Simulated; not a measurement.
## Ti₄Mo, before and after

The guess for Ti₄Mo was proposed by analogy with related compounds (R-3m, No. 166). Its size is a guess.

start.cif

```cif
data_structure
_symmetry_space_group_name_H-M 'R-3m:H'
_symmetry_Int_Tables_number 166
_cell_length_a 4.5400
_cell_length_b 4.5400
_cell_length_c 13.9000
_cell_angle_alpha 90.000
_cell_angle_beta 90.000
_cell_angle_gamma 120.000
_cell_volume 248.12
loop_
_atom_site_label
_atom_site_type_symbol
_atom_site_symmetry_multiplicity
_atom_site_Wyckoff_symbol
_atom_site_fract_x
_atom_site_fract_y
_atom_site_fract_z
_atom_site_occupancy
Ti1 Ti 6 c 0.33333 0.66667 0.06667 1
Ti2 Ti 6 c 0.66667 0.33333 0.13333 1
Mo1 Mo 3 a 0.00000 0.00000 0.00000 1
```

Method: DFT PBE, scalar-relativistic, plane waves, PAW. Cutoff 420 eV, Gaussian smearing, Γ-centred meshes. Cell and atoms relax first on a coarse mesh, the cell is then made exact in the group found at 0.06 to 0.08 Å, and last on a converged mesh; the steps can't lower the symmetry of their start. No spin polarisation.

end.cif

```cif
data_structure
_symmetry_space_group_name_H-M 'R-3m:H'
_symmetry_Int_Tables_number 166
_cell_length_a 4.5804
_cell_length_b 4.5804
_cell_length_c 13.8651
_cell_angle_alpha 90.000
_cell_angle_beta 90.000
_cell_angle_gamma 120.000
_cell_volume 251.92
loop_
_atom_site_label
_atom_site_type_symbol
_atom_site_symmetry_multiplicity
_atom_site_Wyckoff_symbol
_atom_site_fract_x
_atom_site_fract_y
_atom_site_fract_z
_atom_site_occupancy
Ti1 Ti 6 c 0.66667 0.33333 0.73110 1
Ti2 Ti 6 c 0.00000 0.00000 0.81925 1
Mo1 Mo 3 a 0.00000 0.00000 0.00000 1
```

The symmetry stays R-3m (No. 166). The volume per atom grows by 1.5 %, from 16.5 to 16.8 Å³. The shortest distance goes from 2.78 Å (Ti–Mo and Ti–Ti) to 2.51 Å (Ti–Mo).

* Volume per atom: 16.79 Å³
* Density: 5.68 g/cm³
* Formation energy: −0.03 eV/atom
* Gap on the 12×12×12 mesh of the 5-atom cell: 0 eV (a metal)

Formation energies are uncorrected and refer to the elements' standard structures at the same level. It lies below the elements, which doesn't yet make it stable against other compounds or structures.

The last run used Gaussian smearing of 0.10 eV. The k mesh leaves some 4 meV/atom of noise in the energy of each metallic cell. A later test with randomly moved atoms came back to the same energy, though modes that don't fit the test's cell weren't probed.

Wall times with 5 atoms in the input, where recorded: PBE single point, 14 s; PBE cell relaxation (2 runs), 11 to 66 s each. They ran on one thread of Intel Xeon 6975P-C (Granite Rapids). Launch command: `dft run input.yaml --threads 1 --pin off --max-ram 2560MiB --backend cpu --events-out ev --progress --plain --runs-dir out`. Each time covers all that its run computed. The hosts were shared with other jobs. The program was a development build.
